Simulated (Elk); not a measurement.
## Eigenvalues along a path: a virtual crystal with nuclear charges 38.59

```
cell (Å)
  0.0000 2.8042 2.8042
  2.8042 0.0000 2.8042
  2.8042 2.8042 0.0000
atom  nuclear charge  fractional position
  1  38.59  0.0000 0.0000 0.0000
```

The cell is a prototype at a set volume, not relaxed; it needn't be the stable phase.

All numbers are PBE results (scalar-relativistic) from Elk 11.2.3 (with local patches), with a Γ-centred 12×12×12 k mesh, Fermi–Dirac smearing of 0.054 eV, R·Kmax = 7.5, lmax = 8, sphere radii Z=38.59 2.60 bohr, no spin polarisation. Methods: all-electron APW+lo with Dirac cores.

This run: fcc structure.

Fractional nuclear charges stand for the mean of neighbouring elements (virtual-crystal approximation).

Elk's basis wasn't converged run by run.

Path points, in fractions of the reciprocal vectors: Γ (0.000, 0.000, 0.000), X (0.500, 0.000, 0.500), U (0.625, 0.250, 0.625), K (0.375, 0.375, 0.750), L (0.500, 0.500, 0.500), W (0.500, 0.250, 0.750). The distance column jumps between branches of the path. Levels in eV from the Fermi level; bands 2 to 10, counted from the lowest band of the run. The gap is zero.

```
# k(1/Å) point b2 b3 b4 b5 b6 b7 b8 b9 b10
0.000 Γ -21.18 -21.18 -21.18 -4.18 1.86 1.86 1.86 3.42 3.42
0.160 - -21.20 -21.19 -21.19 -4.05 1.69 1.92 1.92 3.22 3.46
0.320 - -21.23 -21.20 -21.20 -3.68 1.29 2.13 2.13 2.72 3.59
0.480 - -21.29 -21.22 -21.22 -3.09 0.81 2.07 2.47 2.47 3.80
0.640 - -21.34 -21.24 -21.24 -2.38 0.37 1.49 2.96 2.96 4.04
0.800 - -21.39 -21.26 -21.26 -1.69 0.03 1.15 3.59 3.59 4.28
0.960 - -21.42 -21.28 -21.28 -1.24 -0.19 1.14 4.32 4.32 4.46
1.120 X -21.43 -21.28 -21.28 -1.11 -0.26 1.24 4.53 4.83 4.83
1.252 - -21.43 -21.29 -21.28 -1.04 -0.23 1.16 4.22 4.77 4.99
1.384 - -21.41 -21.31 -21.27 -0.82 -0.16 0.97 3.68 4.60 4.77
1.516 U -21.39 -21.34 -21.26 -0.49 -0.18 0.75 3.19 4.31 4.33
2.202 K -21.39 -21.34 -21.26 -0.49 -0.18 0.75 3.19 4.31 4.33
2.351 - -21.37 -21.36 -21.25 -0.49 -0.03 0.55 2.77 3.94 4.35
2.500 - -21.38 -21.32 -21.23 -1.10 0.47 0.49 2.52 3.51 4.81
2.648 - -21.37 -21.28 -21.22 -1.85 0.52 1.04 2.45 3.07 4.82
2.797 - -21.34 -21.25 -21.20 -2.59 0.70 1.55 2.53 2.67 4.24
2.945 - -21.29 -21.22 -21.19 -3.24 1.02 1.90 2.33 2.75 3.70
3.094 - -21.24 -21.20 -21.19 -3.74 1.39 1.99 2.07 3.04 3.45
3.242 - -21.20 -21.19 -21.19 -4.07 1.72 1.91 1.91 3.30 3.41
3.391 Γ -21.18 -21.18 -21.18 -4.18 1.86 1.86 1.86 3.42 3.42
3.552 - -21.20 -21.19 -21.19 -4.05 1.70 1.92 1.92 3.35 3.35
3.714 - -21.25 -21.19 -21.19 -3.67 1.31 2.04 2.04 3.26 3.26
3.876 - -21.32 -21.20 -21.20 -3.09 0.87 2.05 2.05 3.40 3.40
4.038 - -21.38 -21.21 -21.21 -2.42 0.50 1.91 1.91 3.83 3.83
4.199 - -21.43 -21.22 -21.22 -1.81 0.23 1.78 1.78 4.30 4.30
4.361 L -21.45 -21.22 -21.22 -1.55 0.12 1.73 1.73 4.52 4.52
4.493 - -21.44 -21.23 -21.22 -1.45 0.08 1.61 1.80 4.49 4.59
4.625 - -21.43 -21.26 -21.23 -1.19 -0.01 1.31 2.01 4.37 4.78
4.757 - -21.41 -21.29 -21.24 -0.79 -0.13 0.95 2.31 4.17 5.08
4.889 - -21.39 -21.33 -21.26 -0.32 -0.23 0.63 2.50 4.11 5.35
5.021 - -21.37 -21.35 -21.28 -0.30 0.13 0.41 2.36 4.50 5.38
5.153 W -21.36 -21.36 -21.28 -0.32 0.34 0.34 2.22 4.84 5.71
5.293 - -21.39 -21.33 -21.28 -0.48 0.09 0.63 2.54 4.84 5.57
5.433 - -21.41 -21.30 -21.28 -0.79 -0.10 0.92 3.29 4.84 5.23
5.573 - -21.43 -21.29 -21.28 -1.03 -0.22 1.15 4.12 4.83 4.95
5.713 X -21.43 -21.28 -21.28 -1.11 -0.26 1.24 4.53 4.83 4.83
```

Timing: the Elk run behind this took 16 s of wall time on one thread of Arm Neoverse N1. Launch command: `OMP_NUM_THREADS=1 elk`. The host was shared with other jobs.
